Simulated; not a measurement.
# Settings compared: SrFeO3

input.yaml:

```yaml
crystal:
  lattice:
    - [3.87817779, 0.0, 0.0]
    - [0.0, 3.87817779, 0.0]
    - [0.0, 0.0, 3.87817779]
  atoms:
    - { symbol: Fe, position: [0.0, 0.0, 0.0], spin: 3.6 }
    - { symbol: O, position: [0.5, 0.0, 0.0] }
    - { symbol: O, position: [0.0, 0.5, 0.0] }
    - { symbol: O, position: [0.0, 0.0, 0.5] }
    - { symbol: Sr, position: [0.5, 0.5, 0.5] }
kpoints:
  mp_grid: { grid: [5, 5, 5], shift: [0, 0, 0] }
magnetization:
  spin_polarized: true
scf:
  occupations: { method: fermi_dirac }
hamiltonian:
  pseudopotentials: { kind: paw }
  xc: pbe
  hubbard:
    projectors: all-electron-ortho-atomic
    sites: [{ species: Fe, l: d, u_eff: 5.16 }]
basis:
  ecutwfc: 420
output:
  forces: true
  stress: true
  eigenvalues: true
```

Launch command:

```bash
dft run input.yaml --threads 1 --pin off --max-ram 2560MiB --backend cpu --events-out ev --progress --plain --runs-dir out
```

Origin of the cell: a known structure type with other elements, at an estimated volume, so it need not be a known compound.

The smearing width isn't typed, so it takes its default of 0.1 eV.

Output of this run (shortened):

```
SCF iter   1: F=—  HF=-9726.361548 eV  Δρ=4.78e-2  dr2=1.86e0  dr2_m=6.67e-1  M=4.021 μB ∫|m|=4.223 μB
SCF iter   2: F=—  HF=-9726.235928 eV  Δρ=2.45e-2  dr2=1.42e0  dr2_m=2.23e-2  M=4.014 μB ∫|m|=4.327 μB  defer=9
SCF iter   3: F=—  HF=-9726.372922 eV  Δρ=1.71e-2  dr2=9.44e-1  dr2_m=9.97e-4  M=4.021 μB ∫|m|=4.346 μB  defer=9
SCF iter   4: F=—  HF=-9726.262771 eV  Δρ=1.19e-2  dr2=1.43e-1  dr2_m=9.71e-3  M=4.114 μB ∫|m|=4.339 μB  defer=9
SCF iter   5: F=—  HF=-9726.333096 eV  Δρ=5.62e-3  dr2=4.79e-2  dr2_m=9.86e-4  M=4.093 μB ∫|m|=4.352 μB  defer=8
[… 8 lines left out …]
SCF iter  14: F=—  HF=-9726.413644 eV  Δρ=1.32e-4  dr2=7.18e-6  dr2_m=6.66e-6  M=4.165 μB ∫|m|=4.368 μB  defer=8
SCF iter  15: F=—  HF=-9726.413651 eV  Δρ=5.55e-5  dr2=1.33e-6  dr2_m=6.58e-7  M=4.166 μB ∫|m|=4.368 μB  defer=8
SCF iter  16: F=—  HF=-9726.413651 eV  Δρ=2.14e-5  dr2=2.44e-7  dr2_m=1.22e-7  M=4.167 μB ∫|m|=4.368 μB  defer=8
SCF iter  17: F=-9726.413651 eV  HF=-9726.413651 eV  Δρ=7.59e-6  dr2=4.58e-8  dr2_m=8.51e-9  M=4.167 μB ∫|m|=4.368 μB
SCF iter  18: F=-9726.413651 eV  HF=-9726.413651 eV  Δρ=1.29e-6  dr2=1.62e-9  dr2_m=2.70e-10  M=4.167 μB ∫|m|=4.368 μB
SCF 1 converged in 18 iterations: F = -9726.413651 eV  dr2 = 1.62e-9
the search or the solves at the SCF's close seem to have found levels that the self-consistency loop had missed (the run counts 1). By its estimate they hold under 1e-12 electrons; where the […]
SCF converged after 18 iterations
an eigenvalue changed by more than its tolerance at an iteration that met the thresholds in force, so the SCF went on 1 time: the last check found none over its tolerance
Magnetization: 4.1671 μB (24.0836 up, 19.9164 down)
Absolute magnetization: 4.3816 μB (∫|ρ↑−ρ↓|, with the PAW one-centre terms)
Spin contamination: 0.2190 ħ² per cell (⟨S²⟩ above its minimum at these occupations)
Per-site moments (μB) at R_I (Å): [(3.585273, 0.799874), (0.062011, 0.799874), (0.062011, 0.799874), (0.062011, 0.799874), (0.006032, 1.131193)]
Free energy (F): -9726.413651 eV
Harris-Foulkes:  -9726.413651 eV  (|F-HF|=1.36e-10)
Internal energy: -9726.358914 eV  (E = F + TS)
E sigma→0 (E₀):  -9726.386283 eV
Entropy (-TS):   -0.054737 eV (-10.947 meV/atom)
Fermi energy:    10.088927 eV
--- Per-component energies (eV) ---
  E_band       = -395.437905
  E_kinetic    = 1108.854271
  E_local      = -4402.100987  (includes V_loc(G=0)·N_el)
  E_nonlocal   = 565.516033
  E_hartree    = 1687.871271
  E_xc         = -512.164165
  E_vxc        = -595.777545  (∫ρ·V_xc dr)
  E_hubbard    = 2.500814  (on-site DFT+U / exact-exchange correction)
  E_vhub       = -10.024671  (the Hubbard potential's part of the band-sum identity)
  E_paw        = -4530.844063  (= ΣΔE_a)
  E_vpaw       = -437.657163  (= ΣTr[D̂ρ^β])
  E_aug_tail   = 0.008761  (compensation charges beyond the density's cutoff)
[… 6 lines left out …]
  atom   2  O      0.000000    -0.000000    -0.000000
  atom   3  O      0.000000     0.000000    -0.000000
  atom   4  O      0.000000     0.000000     0.000000
  atom   5  Sr     0.000000     0.000000     0.000000
  max |Σ_I F_I| component: 0.0 eV/Å
--- Stress (GPa, compression-positive) ---
        4.167250       0.000000       0.000000
       -0.000000       4.167250       0.000000
        0.000000       0.000000       4.167250
  P = ⅓ Tr σ = 4.1673 GPa (41.673 kbar)
Occupation matrices written to <dir>
```

The same input was run again with these changes:

1. `hamiltonian.pseudopotentials` { kind: paw } → { kind: paw, source: jth }
2. `basis.ecutrho_ratio` default → 9; `basis.xc_grid` default → 2
3. `scf.occupations.method` fermi_dirac → methfessel_paxton; `scf.occupations.width` default → 0.2
4. `kpoints.mp_grid.kspacing` default → 0.3; `scf.max_iter` default → 100

```
 run            end  SCF iterations  P (GPa)  max force component (eV/Å)  moment (μB)  ΔE(σ→0) (meV/atom)
base      converged              18     4.17                       0.000         4.17                   0
   1      converged              18     3.94                       0.000         4.17                   –
   2      converged              18     4.17                       0.000         4.17                0.00
   3      converged              19     4.06                       0.000         4.18                1.44
   4  input refused               0        –                           –            –                   –
```

Energies are compared only where functional, datasets, charge and starting cell are the same.

Not properties of the system: run 3 (too coarse or loose: `scf.occupations.width` = 0.2).

Caveats of the base run: one start, so the magnetic state may not be the lowest; the k mesh is coarse if the cell is a metal.

Run 1: the cutoff lies below the datasets' advice.
Run 3: wide smearing.

The base run ran for 3.5 s on 1 thread of Intel(R) Xeon(R) 6975P-C (Granite Rapids) (shared host), peak memory 0.39 GiB, from the program's own first density.
